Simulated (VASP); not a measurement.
# CdSe: thermal expansion

CdSe, P6_3mc (no. 186), 160 atoms in the cell. PBE, molecular dynamics; PAW potentials Cd, Se (PBE set).

Ensemble: NpT; Forces from: machine-learned force field; Force field trained on: 24 atoms, 2x1x2 mesh; Temperatures (K): 125, 250, 375, 500.

## Input

INCAR.step1:
```
SYSTEM = CdSe
ML_LMLFF = .TRUE.       
ML_MODE  = run          
IBRION   = 0              ! ionic algorithm
ISYM     = 0            
ML_OUTBLOCK= 10           
TEBEG    = 125          
TEEND    = 125          
MDALGO   = 3            
ISIF     = 3              ! what is computed and relaxed
LANGEVIN_GAMMA= 5 5          
LANGEVIN_GAMMA_L= 5            
PMASS    = 500          
NSW      = 15000          ! ionic steps
POTIM    = 3.0            ! step
RANDOM_SEED= 381966 0 0    
```

INCAR.step2, as INCAR.step1 but for:
```
- TEBEG = 125
- TEEND = 125
+ TEBEG = 250
+ TEEND = 250
```

INCAR.step3 to INCAR.step4 change the same tags again: TEBEG = 375, 500; TEEND = 375, 500.

KPOINTS:
```
k-points
0
Gamma
  1 1 1
```

POSCAR.step1:
```
CdSe
1.0
   17.2000000000      0.0000000000      0.0000000000
  -10.7500000000     18.6195461815      0.0000000000
    0.0000000000      0.0000000000     14.0400000000
Cd Se
80 80
Direct
    0.1666666667      0.0666666667      0.2500000000
    0.1666666667      0.0666666667      0.7500000000
    0.1666666667      0.2666666667      0.2500000000
    0.1666666667      0.2666666667      0.7500000000
    0.1666666667      0.4666666667      0.2500000000
    0.1666666667      0.4666666667      0.7500000000
    0.1666666667      0.6666666667      0.2500000000
    0.1666666667      0.6666666667      0.7500000000
    0.1666666667      0.8666666667      0.2500000000
    0.1666666667      0.8666666667      0.7500000000
    0.4166666667      0.0666666667      0.2500000000
    0.4166666667      0.0666666667      0.7500000000
    0.4166666667      0.2666666667      0.2500000000
    0.4166666667      0.2666666667      0.7500000000
    0.4166666667      0.4666666667      0.2500000000
    0.4166666667      0.4666666667      0.7500000000
    0.4166666667      0.6666666667      0.2500000000
    0.4166666667      0.6666666667      0.7500000000
    0.4166666667      0.8666666667      0.2500000000
    0.4166666667      0.8666666667      0.7500000000
    0.6666666667      0.0666666667      0.2500000000
    0.6666666667      0.0666666667      0.7500000000
    0.6666666667      0.2666666667      0.2500000000
    0.6666666667      0.2666666667      0.7500000000
    0.6666666667      0.4666666667      0.2500000000
    0.6666666667      0.4666666667      0.7500000000
    0.6666666667      0.6666666667      0.2500000000
    0.6666666667      0.6666666667      0.7500000000
    0.6666666667      0.8666666667      0.2500000000
    0.6666666667      0.8666666667      0.7500000000
    0.9166666667      0.0666666667      0.2500000000
    0.9166666667      0.0666666667      0.7500000000
    0.9166666667      0.2666666667      0.2500000000
    0.9166666667      0.2666666667      0.7500000000
    0.9166666667      0.4666666667      0.2500000000
    0.9166666667      0.4666666667      0.7500000000
    0.9166666667      0.6666666667      0.2500000000
    0.9166666667      0.6666666667      0.7500000000
    0.9166666667      0.8666666667      0.2500000000
    0.9166666667      0.8666666667      0.7500000000
    0.0833333333      0.1333333333      0.0000000000
    0.0833333333      0.1333333333      0.5000000000
    0.0833333333      0.3333333333      0.0000000000
    0.0833333333      0.3333333333      0.5000000000
    0.0833333333      0.5333333333      0.0000000000
    0.0833333333      0.5333333333      0.5000000000
    0.0833333333      0.7333333333      0.0000000000
    0.0833333333      0.7333333333      0.5000000000
    0.0833333333      0.9333333333      0.0000000000
    0.0833333333      0.9333333333      0.5000000000
    0.3333333333      0.1333333333      0.0000000000
    0.3333333333      0.1333333333      0.5000000000
    0.3333333333      0.3333333333      0.0000000000
    0.3333333333      0.3333333333      0.5000000000
    0.3333333333      0.5333333333      0.0000000000
    0.3333333333      0.5333333333      0.5000000000
    0.3333333333      0.7333333333      0.0000000000
    0.3333333333      0.7333333333      0.5000000000
    0.3333333333      0.9333333333      0.0000000000
    0.3333333333      0.9333333333      0.5000000000
    0.5833333333      0.1333333333      0.0000000000
    0.5833333333      0.1333333333      0.5000000000
    0.5833333333      0.3333333333      0.0000000000
    0.5833333333      0.3333333333      0.5000000000
    0.5833333333      0.5333333333      0.0000000000
    0.5833333333      0.5333333333      0.5000000000
    0.5833333333      0.7333333333      0.0000000000
    0.5833333333      0.7333333333      0.5000000000
    0.5833333333      0.9333333333      0.0000000000
[... 39 lines left out ...]
    0.6666666667      0.8666666667      0.4425000000
    0.6666666667      0.8666666667      0.9425000000
    0.9166666667      0.0666666667      0.4425000000
    0.9166666667      0.0666666667      0.9425000000
    0.9166666667      0.2666666667      0.4425000000
    0.9166666667      0.2666666667      0.9425000000
    0.9166666667      0.4666666667      0.4425000000
    0.9166666667      0.4666666667      0.9425000000
    0.9166666667      0.6666666667      0.4425000000
    0.9166666667      0.6666666667      0.9425000000
    0.9166666667      0.8666666667      0.4425000000
    0.9166666667      0.8666666667      0.9425000000
    0.0833333333      0.1333333333      0.1925000000
    0.0833333333      0.1333333333      0.6925000000
    0.0833333333      0.3333333333      0.1925000000
    0.0833333333      0.3333333333      0.6925000000
    0.0833333333      0.5333333333      0.1925000000
    0.0833333333      0.5333333333      0.6925000000
    0.0833333333      0.7333333333      0.1925000000
    0.0833333333      0.7333333333      0.6925000000
    0.0833333333      0.9333333333      0.1925000000
    0.0833333333      0.9333333333      0.6925000000
    0.3333333333      0.1333333333      0.1925000000
    0.3333333333      0.1333333333      0.6925000000
    0.3333333333      0.3333333333      0.1925000000
    0.3333333333      0.3333333333      0.6925000000
    0.3333333333      0.5333333333      0.1925000000
    0.3333333333      0.5333333333      0.6925000000
    0.3333333333      0.7333333333      0.1925000000
    0.3333333333      0.7333333333      0.6925000000
    0.3333333333      0.9333333333      0.1925000000
    0.3333333333      0.9333333333      0.6925000000
    0.5833333333      0.1333333333      0.1925000000
    0.5833333333      0.1333333333      0.6925000000
    0.5833333333      0.3333333333      0.1925000000
    0.5833333333      0.3333333333      0.6925000000
    0.5833333333      0.5333333333      0.1925000000
    0.5833333333      0.5333333333      0.6925000000
    0.5833333333      0.7333333333      0.1925000000
    0.5833333333      0.7333333333      0.6925000000
    0.5833333333      0.9333333333      0.1925000000
    0.5833333333      0.9333333333      0.6925000000
    0.8333333333      0.1333333333      0.1925000000
    0.8333333333      0.1333333333      0.6925000000
    0.8333333333      0.3333333333      0.1925000000
    0.8333333333      0.3333333333      0.6925000000
    0.8333333333      0.5333333333      0.1925000000
    0.8333333333      0.5333333333      0.6925000000
    0.8333333333      0.7333333333      0.1925000000
    0.8333333333      0.7333333333      0.6925000000
    0.8333333333      0.9333333333      0.1925000000
    0.8333333333      0.9333333333      0.6925000000
```

Commands (each step's output is kept before the next begins):
```
cat potpaw_PBE.64/Cd/POTCAR potpaw_PBE.64/Se/POTCAR > POTCAR
cp ../ML_FF ML_FF
cp INCAR.step1 INCAR
cp POSCAR.step1 POSCAR
mpirun -np 8 vasp_std > vasp.out
cp CONTCAR POSCAR
cp ../ML_FF ML_FF
cp INCAR.step2 INCAR
mpirun -np 8 vasp_std > vasp.out
cp CONTCAR POSCAR
cp ../ML_FF ML_FF
cp INCAR.step3 INCAR
mpirun -np 8 vasp_std > vasp.out
cp CONTCAR POSCAR
cp ../ML_FF ML_FF
cp INCAR.step4 INCAR
mpirun -np 8 vasp_std > vasp.out
```

## Result

- Volume expansion (1/K): 0.0000268
- Heat capacity at constant pressure (kB/atom): 3.16
- Force error on the training data (eV/Å): 0.023
- Energy error on the training data (eV/atom): 0.0013

Averages by temperature:

| Temperature (K) | Volume (Å³/atom) | ± (Å³/atom) | Enthalpy less the first (meV/atom) | Mean square amplitude (Å²) | State |
|---|---|---|---|---|---|
| 125 | 29.861 | 0.003 | 0.0 | 0.0202 | solid |
| 250 | 29.956 | 0.004 | 33.3 | 0.0428 | solid |
| 375 | 30.056 | 0.005 | 67.4 | 0.0674 | solid |
| 500 | 30.164 | 0.007 | 102.2 | 0.0943 | solid |

REPORT:
```
MDALGO =   3
        LANGEVIN_GAMMA =     5.000    5.000
      LANGEVIN_GAMMA_L =     5.000
               SCALING =       0
                 CNEXP =     9.000   14.000
                 PMASS =   500.00000
   LATTICE_CONSTRAINTS =   T T T (X,Y,Z) = 9 degree(s) of freedom
           RANDOM_SEED =            381966                0                0

   original number of atomic DOF:        480
   number of independent constraints:      0
   number of active DOF:                 480

  Atomic velocities initialized by STEP_tb

  Lattice velocities initialized by STEP_tb

========================================
         MD step No.      10
========================================

   p_b>      0.000      1.397      2.440      3.838

   t_b>    500.000    520.177    440.656    518.713

  >Energies
                    E_tot             E_pot             E_kin               EPS                ES
   e_b>   -0.41841553E+03   -0.42934457E+03    0.10929038E+02    0.00000000E+00    0.00000000E+00

           RANDOM_SEED =            381966            10758                0

[... steps left out ...]

========================================
         MD step No.   15000
========================================

   p_b>      0.000      0.036      2.392      2.428

   t_b>    500.000    525.811    253.737    520.804

  >Energies
                    E_tot             E_pot             E_kin               EPS                ES
   e_b>   -0.41518045E+03   -0.42615353E+03    0.10973079E+02    0.00000000E+00    0.00000000E+00

           RANDOM_SEED =            381966           670979               14
```

REPORT.step1:
```
MDALGO =   3
        LANGEVIN_GAMMA =     5.000    5.000
      LANGEVIN_GAMMA_L =     5.000
               SCALING =       0
                 CNEXP =     9.000   14.000
                 PMASS =   500.00000
   LATTICE_CONSTRAINTS =   T T T (X,Y,Z) = 9 degree(s) of freedom
           RANDOM_SEED =            381966                0                0

   original number of atomic DOF:        480
   number of independent constraints:      0
   number of active DOF:                 480

  Atomic velocities initialized by STEP_tb

  Lattice velocities initialized by STEP_tb

========================================
         MD step No.      10
========================================

   p_b>      0.000     27.006      0.514     27.521

   t_b>    125.000    101.221   1355.182    124.300

  >Energies
                    E_tot             E_pot             E_kin               EPS                ES
   e_b>   -0.43175550E+03   -0.43437444E+03    0.26189364E+01    0.00000000E+00    0.00000000E+00

           RANDOM_SEED =            381966            10758                0

[... steps left out ...]

========================================
         MD step No.   15000
========================================

   p_b>      0.000      0.689      0.631      1.320

   t_b>    125.000    137.095     68.685    135.836

  >Energies
                    E_tot             E_pot             E_kin               EPS                ES
   e_b>   -0.43210537E+03   -0.43496737E+03    0.28619982E+01    0.00000000E+00    0.00000000E+00

           RANDOM_SEED =            381966           670979               14
```

REPORT.step2:
```
MDALGO =   3
        LANGEVIN_GAMMA =     5.000    5.000
      LANGEVIN_GAMMA_L =     5.000
               SCALING =       0
                 CNEXP =     9.000   14.000
                 PMASS =   500.00000
   LATTICE_CONSTRAINTS =   T T T (X,Y,Z) = 9 degree(s) of freedom
           RANDOM_SEED =            381966                0                0

   original number of atomic DOF:        480
   number of independent constraints:      0
   number of active DOF:                 480

  Atomic velocities initialized by STEP_tb

  Lattice velocities initialized by STEP_tb

========================================
         MD step No.      10
========================================

   p_b>      0.000      2.020      1.076      3.096

   t_b>    250.000    225.915    215.777    225.729

  >Energies
                    E_tot             E_pot             E_kin               EPS                ES
   e_b>   -0.42956028E+03   -0.43431627E+03    0.47559910E+01    0.00000000E+00    0.00000000E+00

           RANDOM_SEED =            381966            10758                0

[... steps left out ...]

========================================
         MD step No.   15000
========================================

   p_b>      0.000      0.518      1.254      1.772

   t_b>    250.000    273.664    139.022    271.186

  >Energies
                    E_tot             E_pot             E_kin               EPS                ES
   e_b>   -0.42653770E+03   -0.43225146E+03    0.57137640E+01    0.00000000E+00    0.00000000E+00

           RANDOM_SEED =            381966           670979               14
```

REPORT.step3:
```
MDALGO =   3
        LANGEVIN_GAMMA =     5.000    5.000
      LANGEVIN_GAMMA_L =     5.000
               SCALING =       0
                 CNEXP =     9.000   14.000
                 PMASS =   500.00000
   LATTICE_CONSTRAINTS =   T T T (X,Y,Z) = 9 degree(s) of freedom
           RANDOM_SEED =            381966                0                0

   original number of atomic DOF:        480
   number of independent constraints:      0
   number of active DOF:                 480

  Atomic velocities initialized by STEP_tb

  Lattice velocities initialized by STEP_tb

========================================
         MD step No.      10
========================================

   p_b>      0.000      1.802      1.752      3.554

   t_b>    375.000    371.153    325.677    370.316

  >Energies
                    E_tot             E_pot             E_kin               EPS                ES
   e_b>   -0.42414207E+03   -0.43194444E+03    0.78023729E+01    0.00000000E+00    0.00000000E+00

           RANDOM_SEED =            381966            10758                0

[... steps left out ...]

========================================
         MD step No.   15000
========================================

   p_b>      0.000      0.317      1.833      2.150

   t_b>    375.000    401.579    201.976    397.905

  >Energies
                    E_tot             E_pot             E_kin               EPS                ES
   e_b>   -0.42083952E+03   -0.42922319E+03    0.83836695E+01    0.00000000E+00    0.00000000E+00

           RANDOM_SEED =            381966           670979               14
```

OSZICAR:
```
10 T=   519. E= -.41841553E+03 F= -.42934457E+03 E0= -.42934457E+03  EK= 0.10929E+02 SP= 0.00E+00 SK= 0.00E+00
     20 T=   473. E= -.41810435E+03 F= -.42806568E+03 E0= -.42806568E+03  EK= 0.99613E+01 SP= 0.00E+00 SK= 0.00E+00
     30 T=   469. E= -.41801686E+03 F= -.42790284E+03 E0= -.42790284E+03  EK= 0.98860E+01 SP= 0.00E+00 SK= 0.00E+00
     40 T=   489. E= -.41764949E+03 F= -.42794251E+03 E0= -.42794251E+03  EK= 0.10293E+02 SP= 0.00E+00 SK= 0.00E+00
     50 T=   442. E= -.41773097E+03 F= -.42704681E+03 E0= -.42704681E+03  EK= 0.93158E+01 SP= 0.00E+00 SK= 0.00E+00
     60 T=   451. E= -.41714500E+03 F= -.42664011E+03 E0= -.42664011E+03  EK= 0.94951E+01 SP= 0.00E+00 SK= 0.00E+00
     70 T=   483. E= -.41640075E+03 F= -.42657844E+03 E0= -.42657844E+03  EK= 0.10178E+02 SP= 0.00E+00 SK= 0.00E+00
     80 T=   497. E= -.41637007E+03 F= -.42684546E+03 E0= -.42684546E+03  EK= 0.10475E+02 SP= 0.00E+00 SK= 0.00E+00
     90 T=   473. E= -.41603827E+03 F= -.42599750E+03 E0= -.42599750E+03  EK= 0.99592E+01 SP= 0.00E+00 SK= 0.00E+00
    100 T=   450. E= -.41650685E+03 F= -.42597890E+03 E0= -.42597890E+03  EK= 0.94721E+01 SP= 0.00E+00 SK= 0.00E+00
[... left out ...]
  12690 T=   497. E= -.41561350E+03 F= -.42607743E+03 E0= -.42607743E+03  EK= 0.10464E+02 SP= 0.00E+00 SK= 0.00E+00
  13080 T=   433. E= -.41660080E+03 F= -.42573169E+03 E0= -.42573169E+03  EK= 0.91309E+01 SP= 0.00E+00 SK= 0.00E+00
  13460 T=   526. E= -.41512595E+03 F= -.42619960E+03 E0= -.42619960E+03  EK= 0.11074E+02 SP= 0.00E+00 SK= 0.00E+00
  13850 T=   463. E= -.41476392E+03 F= -.42451230E+03 E0= -.42451230E+03  EK= 0.97484E+01 SP= 0.00E+00 SK= 0.00E+00
  14230 T=   539. E= -.41560368E+03 F= -.42696275E+03 E0= -.42696275E+03  EK= 0.11359E+02 SP= 0.00E+00 SK= 0.00E+00
  14620 T=   487. E= -.41575887E+03 F= -.42601610E+03 E0= -.42601610E+03  EK= 0.10257E+02 SP= 0.00E+00 SK= 0.00E+00
  15000 T=   521. E= -.41518045E+03 F= -.42615353E+03 E0= -.42615353E+03  EK= 0.10973E+02 SP= 0.00E+00 SK= 0.00E+00
```

OSZICAR.step1:
```
10 T=   124. E= -.43175550E+03 F= -.43437444E+03 E0= -.43437444E+03  EK= 0.26189E+01 SP= 0.00E+00 SK= 0.00E+00
     20 T=   151. E= -.43177815E+03 F= -.43496526E+03 E0= -.43496526E+03  EK= 0.31871E+01 SP= 0.00E+00 SK= 0.00E+00
     30 T=   173. E= -.43215027E+03 F= -.43579809E+03 E0= -.43579809E+03  EK= 0.36478E+01 SP= 0.00E+00 SK= 0.00E+00
     40 T=   142. E= -.43245553E+03 F= -.43543889E+03 E0= -.43543889E+03  EK= 0.29834E+01 SP= 0.00E+00 SK= 0.00E+00
     50 T=   105. E= -.43231538E+03 F= -.43453342E+03 E0= -.43453342E+03  EK= 0.22180E+01 SP= 0.00E+00 SK= 0.00E+00
     60 T=    98. E= -.43200754E+03 F= -.43407192E+03 E0= -.43407192E+03  EK= 0.20644E+01 SP= 0.00E+00 SK= 0.00E+00
     70 T=   108. E= -.43182387E+03 F= -.43410553E+03 E0= -.43410553E+03  EK= 0.22817E+01 SP= 0.00E+00 SK= 0.00E+00
     80 T=   129. E= -.43177189E+03 F= -.43449560E+03 E0= -.43449560E+03  EK= 0.27237E+01 SP= 0.00E+00 SK= 0.00E+00
     90 T=   142. E= -.43193727E+03 F= -.43493293E+03 E0= -.43493293E+03  EK= 0.29957E+01 SP= 0.00E+00 SK= 0.00E+00
    100 T=   134. E= -.43226206E+03 F= -.43508135E+03 E0= -.43508135E+03  EK= 0.28193E+01 SP= 0.00E+00 SK= 0.00E+00
[... left out ...]
  12690 T=   117. E= -.43206940E+03 F= -.43452485E+03 E0= -.43452485E+03  EK= 0.24554E+01 SP= 0.00E+00 SK= 0.00E+00
  13080 T=   109. E= -.43265928E+03 F= -.43496356E+03 E0= -.43496356E+03  EK= 0.23043E+01 SP= 0.00E+00 SK= 0.00E+00
  13460 T=   123. E= -.43198817E+03 F= -.43456972E+03 E0= -.43456972E+03  EK= 0.25816E+01 SP= 0.00E+00 SK= 0.00E+00
  13850 T=   123. E= -.43191901E+03 F= -.43450542E+03 E0= -.43450542E+03  EK= 0.25864E+01 SP= 0.00E+00 SK= 0.00E+00
  14230 T=   134. E= -.43218641E+03 F= -.43501840E+03 E0= -.43501840E+03  EK= 0.28320E+01 SP= 0.00E+00 SK= 0.00E+00
  14620 T=   124. E= -.43215405E+03 F= -.43475937E+03 E0= -.43475937E+03  EK= 0.26053E+01 SP= 0.00E+00 SK= 0.00E+00
  15000 T=   136. E= -.43210537E+03 F= -.43496737E+03 E0= -.43496737E+03  EK= 0.28620E+01 SP= 0.00E+00 SK= 0.00E+00
```

OSZICAR.step2:
```
10 T=   226. E= -.42956028E+03 F= -.43431627E+03 E0= -.43431627E+03  EK= 0.47560E+01 SP= 0.00E+00 SK= 0.00E+00
     20 T=   195. E= -.42915839E+03 F= -.43326310E+03 E0= -.43326310E+03  EK= 0.41047E+01 SP= 0.00E+00 SK= 0.00E+00
     30 T=   219. E= -.42892680E+03 F= -.43353131E+03 E0= -.43353131E+03  EK= 0.46045E+01 SP= 0.00E+00 SK= 0.00E+00
     40 T=   224. E= -.42861609E+03 F= -.43334311E+03 E0= -.43334311E+03  EK= 0.47270E+01 SP= 0.00E+00 SK= 0.00E+00
     50 T=   201. E= -.42851113E+03 F= -.43274861E+03 E0= -.43274861E+03  EK= 0.42375E+01 SP= 0.00E+00 SK= 0.00E+00
     60 T=   207. E= -.42815229E+03 F= -.43252067E+03 E0= -.43252067E+03  EK= 0.43684E+01 SP= 0.00E+00 SK= 0.00E+00
     70 T=   230. E= -.42768872E+03 F= -.43254014E+03 E0= -.43254014E+03  EK= 0.48514E+01 SP= 0.00E+00 SK= 0.00E+00
     80 T=   232. E= -.42761519E+03 F= -.43250573E+03 E0= -.43250573E+03  EK= 0.48905E+01 SP= 0.00E+00 SK= 0.00E+00
     90 T=   221. E= -.42744900E+03 F= -.43210917E+03 E0= -.43210917E+03  EK= 0.46602E+01 SP= 0.00E+00 SK= 0.00E+00
    100 T=   220. E= -.42769434E+03 F= -.43233776E+03 E0= -.43233776E+03  EK= 0.46434E+01 SP= 0.00E+00 SK= 0.00E+00
[... left out ...]
  12690 T=   238. E= -.42661091E+03 F= -.43161754E+03 E0= -.43161754E+03  EK= 0.50066E+01 SP= 0.00E+00 SK= 0.00E+00
  13080 T=   223. E= -.42755789E+03 F= -.43224832E+03 E0= -.43224832E+03  EK= 0.46904E+01 SP= 0.00E+00 SK= 0.00E+00
  13460 T=   254. E= -.42637995E+03 F= -.43172559E+03 E0= -.43172559E+03  EK= 0.53456E+01 SP= 0.00E+00 SK= 0.00E+00
  13850 T=   241. E= -.42637201E+03 F= -.43145407E+03 E0= -.43145407E+03  EK= 0.50821E+01 SP= 0.00E+00 SK= 0.00E+00
  14230 T=   267. E= -.42684318E+03 F= -.43247785E+03 E0= -.43247785E+03  EK= 0.56347E+01 SP= 0.00E+00 SK= 0.00E+00
  14620 T=   244. E= -.42681830E+03 F= -.43196709E+03 E0= -.43196709E+03  EK= 0.51488E+01 SP= 0.00E+00 SK= 0.00E+00
  15000 T=   271. E= -.42653770E+03 F= -.43225146E+03 E0= -.43225146E+03  EK= 0.57138E+01 SP= 0.00E+00 SK= 0.00E+00
```

OSZICAR.step3:
```
10 T=   370. E= -.42414207E+03 F= -.43194444E+03 E0= -.43194444E+03  EK= 0.78024E+01 SP= 0.00E+00 SK= 0.00E+00
     20 T=   331. E= -.42377697E+03 F= -.43074828E+03 E0= -.43074828E+03  EK= 0.69713E+01 SP= 0.00E+00 SK= 0.00E+00
     30 T=   342. E= -.42361778E+03 F= -.43082078E+03 E0= -.43082078E+03  EK= 0.72030E+01 SP= 0.00E+00 SK= 0.00E+00
     40 T=   354. E= -.42325371E+03 F= -.43071829E+03 E0= -.43071829E+03  EK= 0.74646E+01 SP= 0.00E+00 SK= 0.00E+00
     50 T=   320. E= -.42325709E+03 F= -.43000511E+03 E0= -.43000511E+03  EK= 0.67480E+01 SP= 0.00E+00 SK= 0.00E+00
     60 T=   327. E= -.42278315E+03 F= -.42966989E+03 E0= -.42966989E+03  EK= 0.68867E+01 SP= 0.00E+00 SK= 0.00E+00
     70 T=   356. E= -.42214175E+03 F= -.42963983E+03 E0= -.42963983E+03  EK= 0.74981E+01 SP= 0.00E+00 SK= 0.00E+00
     80 T=   365. E= -.42208623E+03 F= -.42978362E+03 E0= -.42978362E+03  EK= 0.76974E+01 SP= 0.00E+00 SK= 0.00E+00
     90 T=   346. E= -.42187928E+03 F= -.42916876E+03 E0= -.42916876E+03  EK= 0.72895E+01 SP= 0.00E+00 SK= 0.00E+00
    100 T=   334. E= -.42223889E+03 F= -.42926615E+03 E0= -.42926615E+03  EK= 0.70273E+01 SP= 0.00E+00 SK= 0.00E+00
[... left out ...]
  12690 T=   366. E= -.42114485E+03 F= -.42884985E+03 E0= -.42884985E+03  EK= 0.77050E+01 SP= 0.00E+00 SK= 0.00E+00
  13080 T=   334. E= -.42214927E+03 F= -.42918155E+03 E0= -.42918155E+03  EK= 0.70323E+01 SP= 0.00E+00 SK= 0.00E+00
  13460 T=   390. E= -.42077806E+03 F= -.42900433E+03 E0= -.42900433E+03  EK= 0.82263E+01 SP= 0.00E+00 SK= 0.00E+00
  13850 T=   354. E= -.42066914E+03 F= -.42812249E+03 E0= -.42812249E+03  EK= 0.74534E+01 SP= 0.00E+00 SK= 0.00E+00
  14230 T=   404. E= -.42123602E+03 F= -.42974110E+03 E0= -.42974110E+03  EK= 0.85051E+01 SP= 0.00E+00 SK= 0.00E+00
  14620 T=   366. E= -.42135420E+03 F= -.42906728E+03 E0= -.42906728E+03  EK= 0.77131E+01 SP= 0.00E+00 SK= 0.00E+00
  15000 T=   398. E= -.42083952E+03 F= -.42922319E+03 E0= -.42922319E+03  EK= 0.83837E+01 SP= 0.00E+00 SK= 0.00E+00
```

Limits: the forces come from a machine-learned force field (ML_FF) trained on 24 atoms, 2x1x2 mesh in a run that isn't shown, not from a calculation at each step; the nuclei move classically: heat capacities belong near 3 kB/atom at any temperature, so values far from it show a badly sampled run, and the expansion is too large well below the Debye temperature.

VASP 6.6.1 took 609 s on 8 cores (Intel Xeon Platinum 8488C (Sapphire Rapids)), a shared host.
